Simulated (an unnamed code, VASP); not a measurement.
**MgSe in VASP and in the unnamed code**

INCAR

```
ALGO     = Fast           # electronic algorithm
EDIFF    = 1E-6           # SCF threshold, eV
ENCUT    = 520            # plane-wave cutoff, eV
GGA      = PE             # functional
ISIF     = 2              # what is computed and relaxed
ISMEAR   = -1             # smearing method
LASPH    = True           # aspherical terms in the spheres
LCHARG   = False          # write CHGCAR
LREAL    = False          # projectors in reciprocal space
LWAVE    = False          # write WAVECAR
NBANDS   = 11             # bands
NELM     = 60             # most SCF steps
PREC     = Accurate       # precision mode
SIGMA    = 0.02           # smearing width, eV
```

KPOINTS

```
k-points
0
Gamma
  8 8 8
```

The input POSCAR:

```
MgSe
1.0
    0.0000000000      2.6213461284      2.7362694451
    2.6213461284      0.0000000000      2.7362694451
    2.6213461284      2.6213461284      0.0000000000
Mg Se
1 1
Direct
    0.0000000000      0.0000000000      0.0000000000
    0.5000000000      0.5000000000      0.5000000000
```

Input for the unnamed code:

```yaml
crystal:
  lattice:
    - [0.0, 2.6213461284, 2.7362694451]
    - [2.6213461284, 0.0, 2.7362694451]
    - [2.6213461284, 2.6213461284, 0.0]
  atoms:
    - { symbol: Mg, position: [0.0, 0.0, 0.0] }
    - { symbol: Se, position: [0.5, 0.5, 0.5] }
kpoints:
  mp_grid: { grid: [8, 8, 8] }
  band_path:
    path:
      - [0.0, 0.0, 0.0]
      - [0.5, 0.0, 0.5]
      - [0.625, 0.25, 0.625]
      - [0.375, 0.375, 0.75]
      - [0.5, 0.5, 0.5]
      - [0.5, 0.25, 0.75]
    npoints: 1
hamiltonian:
  xc: pbe
scf:
  occupations: { method: fermi_dirac, width: 0.02 }
  n_extra_bands: 4
output:
  forces: true
  stress: true
  eigenvalues: true
```

Change from the starting cell: biaxial_xy strain -4.2%.

Alike in both runs: task single point; functional PBE; k mesh 8 × 8 × 8; occupations fermi-dirac, width 0.02 eV; no spin polarisation.

|  | VASP | unnamed code |
| --- | --- | --- |
| version | VASP 6.6.1 | unnamed code |
| potentials or method | VASP PAW PBE potentials, release 64 (Mg, Se) | plane waves, PAW |
| plane-wave cutoff (eV) | 520 | 420 |
| valence electrons in the cell | 8 | 26 |

|  | VASP | unnamed code | unnamed code less VASP |
| --- | --- | --- | --- |
| gap on the k mesh at the Fermi level (eV) | 1.74 | 1.76 | +0.022 |
| pressure (GPa) | 8.1 | 8.2 | +0.12 |
| largest component of the traceless stress (GPa) | 3.74 | 3.74 | -0.007 |

The two sets of potentials don't hold the same shells in valence.

A k mesh can miss the band edges.

Time and hardware:

|  | VASP | unnamed code |
| --- | --- | --- |
| wall time | not given | 1.9 s |
| run on | 1 core | 4 threads |
| processor | Intel Xeon Platinum 8488C (Sapphire Rapids) | not recorded |
| launch command | `mpirun -np 1 vasp_std > vasp.out` | `dft run input.yaml --threads 4 --pin off --max-ram 3686MiB --backend cpu --events-out ev --progress --plain --runs-dir out` |

Each time is that of a single run on a shared host, so it is rough. A time includes anything else that the run computed. The unnamed code was a development build.
